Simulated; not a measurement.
InAs built on the wurtzite prototype, relaxed with r2SCAN in a PAW code. It is hexagonal, P6_3mc (No. 186); a = 4.312 Å, c = 7.079 Å in the conventional setting, 28.50 Å³ an atom. In has 4 As at 2.64–2.65 Å; As has 4 In at 2.64–2.65 Å.

The axes x, y and z are those of this cell:
```xyz
4
Lattice="4.3121 0.0000 0.0000 -2.1560 3.7344 0.0000 0.0000 0.0000 7.0792" Properties=species:S:1:pos:R:3 pbc="T T T"
In    0.0000    2.4896    0.0017
In    2.1560    1.2448    3.5412
As    0.0000    2.4896    2.6530
As    2.1560    1.2448    6.1926
```

Unstrained: The HSE06 gap is direct at Γ: 0.398 eV. Meshes: HSE06 6×6×4. Strains are changes of length per length. After each strain the atoms were relaxed again with r2SCAN within the symmetry that the strain leaves, so tilts or polar shifts that break it weren't tested; points keep the names that they have in the unstrained zone. Spin-unpolarised throughout. Whether this structure exists isn't addressed.

Q: Estimate what isotropic +2.0 % on every length does to the gap.

A: HSE06: the gap goes from 0.398 to 0.050 eV (-0.348 eV); so small a gap is at the limit of these settings; with HSE06 the top three valence levels at Γ, grouped 2+1 from the top over 117 meV, become 2+1 over 128 meV.

Q: Estimate what isotropic -1.0 % on every length does to the gap.

A: HSE06: the gap goes from 0.398 to 0.578 eV (+0.180 eV); with HSE06 the top three valence levels at Γ, grouped 2+1 from the top over 117 meV, become 2+1 over 126 meV.

Q: Estimate what isotropic -4.0 % on every length does to the gap.

A: HSE06: the gap goes from 0.398 to 1.134 eV (+0.736 eV); with HSE06 the top three valence levels at Γ, grouped 2+1 from the top over 117 meV, become 2+1 over 148 meV.

Q: Apply isotropic +1.0 % on every length. How far does the gap move, against the unstrained cell?

A: HSE06: the gap goes from 0.398 to 0.221 eV (-0.177 eV).

Q: Estimate what isotropic -3.0 % on every length does to the gap.

A: HSE06: the gap goes from 0.398 to 0.948 eV (+0.550 eV); with HSE06 the top three valence levels at Γ, grouped 2+1 from the top over 117 meV, become 2+1 over 140 meV.

Q: Apply isotropic -2.0 % on every length. How far does the gap move, against the unstrained cell?

A: HSE06: the gap goes from 0.398 to 0.762 eV (+0.364 eV); with HSE06 the top three valence levels at Γ, grouped 2+1 from the top over 117 meV, become 2+1 over 131 meV.

Spin-orbit coupling is left out, which matters wherever the heavy atoms make up the band edges.

The meshes of the hybrids are coarse, so their gaps aren't converged to the digits shown.

The splittings at Γ are without spin-orbit coupling, which regroups them where it is of like size or larger.

Time and hardware: 7 timed runs behind this (HSE06 single point; inputs of 4 atoms) needed 86 s to 2.5 min of wall time each (median 1.9 min), on one NVIDIA H100 GPU, with 2 threads of AMD EPYC 7R13 (Zen 3). The hosts were shared, and the program was a development build.
